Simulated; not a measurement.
# Formation energy of LaS (CsCl-type structure)

Method: PBE, scalar-relativistic; no spin polarisation; PAW, 420 eV, Γ-centred 10×10×10 mesh, 0.05 eV Gaussian smearing. The datasets are the program's generated set soft_2.

This is a trial structure; measured cells of the compound in the Crystallography Open Database are in space group Fm-3m (rock salt).

Symmetry: Pm-3m, No. 221, cubic system. The conventional cell has a = 3.578 Å, b = 3.578 Å, c = 3.578 Å, α = 90.00°, β = 90.00°, γ = 90.00°. La (site symmetry m-3m) has 8 S at 3.10 Å as nearest neighbours. Around S (site symmetry m-3m) lie 8 La at 3.10 Å. (Shells end 15 % past the nearest neighbour.)

The elements were computed in their standard states with the same datasets, cutoff and functional. Total energies depend on the potentials used, so only differences within one code and one set of settings carry meaning.

Energy of the relaxed cell (2 atoms, smearing extrapolated to zero): -7155.857 eV. Elements, in eV/atom: La -6250.096, S -902.059.

Question: What is the formation energy?

Answer: [-7155.857 − (1 × -6250.096 + 1 × -902.059)] / 2 = -1.85 eV/atom, or -179 kJ per mole of atoms.

The value is for 0 K, without zero-point energy. Uncorrected semilocal values for oxides, chalcogenides and halides often miss by tenths of an eV an atom. A negative value shows stability against the elements alone, not against other compounds or structures.

With 17 valence electrons in the calculation's cell and no magnetic order, the bands, two electrons each, can't all be full or empty: band theory demands a metal. (Only strong correlation, outside this picture, could make a Mott insulator of it.) A formal count (La³⁺, S²⁻) leaves 1 electron a formula unit beyond the anions' closed shells. It goes into the bands above the anion p states, which fits the metal found.

Spin–orbit coupling, which matters for such heavy elements, is left out. Spin polarisation wasn't tried.

The PBE single point behind this (2 atoms in its input) took 7.1 s of wall time on 2 threads of Arm Neoverse V1, with a peak memory of 0.35 GiB. The command was `dft run input.yaml --threads 2 --pin off --max-ram 2662MiB --backend cpu --events-out ev --progress --plain --runs-dir out`. The host was shared with other jobs. The program was a development build.
